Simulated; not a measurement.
ZrOs (CsCl-type structure)

The computed numbers are results of r²SCAN, scalar-relativistic (no spin polarisation) in a plane-wave PAW code at 500 eV, Γ-centred 10×10×10 mesh, 0.05 eV Gaussian smearing. The datasets are the program's generated set soft_2.

```
Zr Os
1.0
     3.27095    0.00000    0.00000
     0.00000    3.27095    0.00000
     0.00000    0.00000    3.27095
Zr Os
1 1
Cartesian
  0.0000 0.0000 0.0000
  1.6355 1.6355 1.6355
```

The start was a prototype's sites filled with these elements; the Crystallography Open Database holds the compound in this structure.

The cell has space group Pm-3m (read at 0.01 Å). In it the stress is 0.00, 0.00, 0.00, 0.00, 0.00, 0.00 GPa and the largest force component 0.000 eV/Å. Each change below starts from this cell, without further relaxation. Stress is in GPa, positive in compression, in the order xx, yy, zz, yz, xz, xy; energies are counted from the cell above and are free energies with the smearing's entropy, which match forces and stress in a metal.

**Question.** What happens when atom 1 (Zr) is moved by 0.08 Å along y?

**Answer.** The energy changes by 25.8 meV per cell, and the force on it along the shift is -0.646 eV/Å (−F/u = 8.08 eV/Å²). Stress: 0.45, 0.33, 0.45, 0.00, 0.00, 0.00.
| atom | Fx (eV/Å) | Fy | Fz |
| --- | --- | --- | --- |
| Zr1 | 0.000 | -0.646 | 0.000 |
| Os2 | 0.000 | 0.646 | 0.000 |
In a harmonic crystal the energy would rise by −½F·u = ½ × 8.08 × 0.08² eV = 25.8 meV, which matches.

**Question.** What stress follows from an engineering strain of -1 % in yz, atoms carried along?

**Answer.** 0.02, 0.02, 0.02, 1.00, 0.00, 0.00 GPa; the energy changes by 1.1 meV per cell.
The change of the stress over the strain gives a clamped-atom stiffness of about 100 GPa for this component.
In a harmonic crystal the energy would rise by V(½Cε² − σ₀ε), with σ₀ the stress of the unstrained cell, = 1.1 meV, which matches.

**Question.** All atoms and the cell are disturbed at random:
```xyz
2
Lattice="3.2699 -0.0639 0.0268 -0.0639 3.2902 -0.0038 0.0268 -0.0038 3.2713" Properties=species:S:1:pos:R:3 pbc="T T T"
Zr    0.0907   -0.0106    0.0477
Os    1.5257    1.6218    1.5994
```
Give the energy change, the stress and the forces.

**Answer.** 181.0 meV per cell; stress 1.96, 1.21, 2.41, 0.18, -0.42, 3.67 GPa.
```
atom  Fx (eV/Å)      Fy      Fz
 Zr1     -1.382   0.004  -0.712
 Os2      1.382  -0.004   0.712
```

These numbers lack spin–orbit coupling.

The CsCl-type cell resists both the relative displacement of its two sublattices and the yz shear, so it is stable against these two distortions. The resistance probably stems from d–d bonding between Zr, from group 4, and Os, from group 8: together they supply enough electrons to fill mainly the bonding part of the d band, leaving the antibonding part largely empty.

Each atom sits on an inversion centre, so a uniform strain produces no force on the sublattices to first order. The clamped shear stiffness of about 100 GPa is therefore also the relaxed one. The same symmetry makes the stress after the Zr shift a second-order, anharmonic effect. Its positive sign means that the cell would tend to expand, as expected when shortened contacts repel more strongly than lengthened ones attract.

Mechanical stability as a whole doesn't follow, since neither the tetragonal shear nor phonons away from the zone centre, the usual routes to martensitic distortion in B2 alloys, are probed separately.

Run times: 4 timed runs behind this (r2SCAN single point; inputs of 2 atoms) took 7 to 30 s of wall time each, on 2 threads of Arm Neoverse V1. Launch command: `dft run input.yaml --threads 2 --pin off --max-ram 2662MiB --backend cpu --events-out ev --progress --plain --runs-dir out`. The hosts were shared, and the program was a development build.
